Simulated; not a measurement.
Crystal: PtRh.

```xyz
2
Lattice="0.0000 2.4349 2.4349 2.4349 0.0000 2.4349 2.4349 2.4349 0.0000" Properties=species:S:1:pos:R:3 pbc="T T T"
Rh    2.4349    2.4349    2.4349
Pt    0.0000    0.0000    0.0000
```

The cell was built by a generator and needn't be a form met in nature.

- Program: an electronic-structure code
- Task: relaxation of cell and atoms
- Functional: BLYP
- Dispersion: D4
- Potentials or basis: built-in PAW
- Cutoff: 420 eV (not typed: the program's choice for these potentials)
- k mesh: 9 × 9 × 9
- Occupations: fermi-dirac, width 0.05 eV
- Spin: no spin polarisation

At the start: volume 14.44 Å³/atom.

How do energy, volume and symmetry change on relaxing?

It ends after 7 steps and the volume is 17.12 Å³/atom (+18.6 %); space group Fm-3m (No. 225, to 0.05 Å).

The path:
```csv
step,energy change (eV),largest force (eV/Å),volume (Å³)
1,0.0000,0.0000,28.87
2,-0.6889,0.0000,33.30
3,-0.7027,0.0000,33.95
4,-0.7037,0.0000,34.21
5,-0.7077,0.0000,34.21
6,-0.7077,0.0000,34.24
7,-0.7077,0.0000,34.24
```

Final structure:
```yaml
crystal:
  lattice:
    - [0.00000, 2.57723, 2.57723]
    - [2.57723, 0.00000, 2.57723]
    - [2.57723, 2.57723, 0.00000]
  atoms:
    - { symbol: Rh, position: [0.50000, 0.50000, 0.50000] }
    - { symbol: Pt, position: [0.00000, 0.00000, 0.00000] }
```

Caveat: the volume moved by over 15 %; the plane-wave basis is chosen anew once the cell has moved, so the energies of steps on either side of that aren't comparable; pairwise dispersion overbinds metals, which lowers pressure and volume; the PAW data sets come from PBE, with cores solved anew for the run's functional, which leaves a small shift of forces and pressure.

Cost: the BLYP+D4 cell relaxation behind this (2 atoms in its input) took 4.9 s (wall time) on 2 threads of Intel Xeon 6975P-C (Granite Rapids), with a peak memory of 0.36 GiB. Command: `dft run input.yaml --threads 2 --pin off --max-ram 5632MiB --backend cpu --events-out ev --progress --plain --runs-dir out`. The host was shared with other jobs. The program was a development build.
